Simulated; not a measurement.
The base level is DFT PBE, scalar-relativistic, plane waves, PAW. All cells share a 420 eV cutoff and Γ-centred k meshes spaced about 0.3 Å⁻¹ or finer (0.25 for metals, 2π included). No spin polarisation.

Structures of Hf₇S, relaxed with PBE:

A.

Space group P-3m1 (No. 164). a = 3.264 Å, b = 3.264 Å, c = 18.723 Å, α = 90.00°, β = 90.00°, γ = 120.00°
```json
{"atom": "Hf", "site": "1b", "symmetry": "-3m.", "x": "0.0000", "y": "0.0000", "z": "0.5000"}
{"atom": "Hf", "site": "2d", "symmetry": "3m.", "x": "0.3333", "y": "0.6667", "z": "0.3648"}
{"atom": "Hf", "site": "2d", "symmetry": "3m.", "x": "0.3333", "y": "0.6667", "z": "0.7724"}
{"atom": "Hf", "site": "2d", "symmetry": "3m.", "x": "0.6667", "y": "0.3333", "z": "0.9025"}
{"atom": "S", "site": "1a", "symmetry": "-3m.", "x": "0.0000", "y": "0.0000", "z": "0.0000"}
```

B.

Space group P-6m2 (No. 187). a = 3.267 Å, b = 3.267 Å, c = 18.607 Å, α = 90.00°, β = 90.00°, γ = 120.00°
```csv
atom,site,symmetry,x,y,z
Hf,2h,3m.,0.3333,0.6667,0.0974
Hf,2i,3m.,0.6667,0.3333,0.7701
Hf,2h,3m.,0.3333,0.6667,0.3660
Hf,1f,-6m2,0.6667,0.3333,0.5000
S,1a,-6m2,0.0000,0.0000,0.0000
```

C.

Space group Pm-3 (No. 200). a = 5.547 Å, b = 5.547 Å, c = 5.547 Å, α = 90.00°, β = 90.00°, γ = 90.00°
| atom | site | symmetry | x | y | z |
| --- | --- | --- | --- | --- | --- |
| Hf | 6g | mm2.. | 0.7543 | 0.5000 | 0.0000 |
| Hf | 1a | m-3. | 0.0000 | 0.0000 | 0.0000 |
| S | 1b | m-3. | 0.5000 | 0.5000 | 0.5000 |

With PBE the energies per atom relative to A are: B −70 meV, C +263 meV.

Question: Does r2SCAN, as single points on these cells at 500 eV, keep the order?

Answer: The order stays B < A < C.

```tsv
cell	group	coarse PBE screen (meV/atom, to 10)	PBE, fine mesh (meV/atom)	r2SCAN at the PBE cell (meV/atom)	r2SCAN pressure (GPa)	gap PBE (eV)	gap r2SCAN (eV)
A	P-3m1	0	0	0	-0.8	0.00	0.00
B	P-6m2	-60	-70	-73	-1.0	0.00	0.00
C	Pm-3	270	263	289	-1.3	0.00	0.00
```

Energies count from A, gaps are read on the mesh, and pressure is positive in compression.

Spin–orbit coupling, which can matter for Hf, is left out. With atoms moved at random, B came back. A and C had no clear such test and can be saddle points.

Wall times, where recorded: r2SCAN single point (3 runs, 8 atoms), 31 to 82 s each on one thread; PBE cell relaxation (3 runs, 8 atoms), 78 s to 3.4 min each on one thread; PBE phonon run, 12 min on 3 threads. They ran on Intel Xeon 6975P-C (Granite Rapids). Launch command of the longest: `dft run input.yaml --threads 3 --pin off --max-ram 7680MiB --backend cpu --events-out ev --progress --plain --runs-dir out`. This isn't a like-for-like benchmark. The hosts were shared, so the times are rough. The program was a development build.
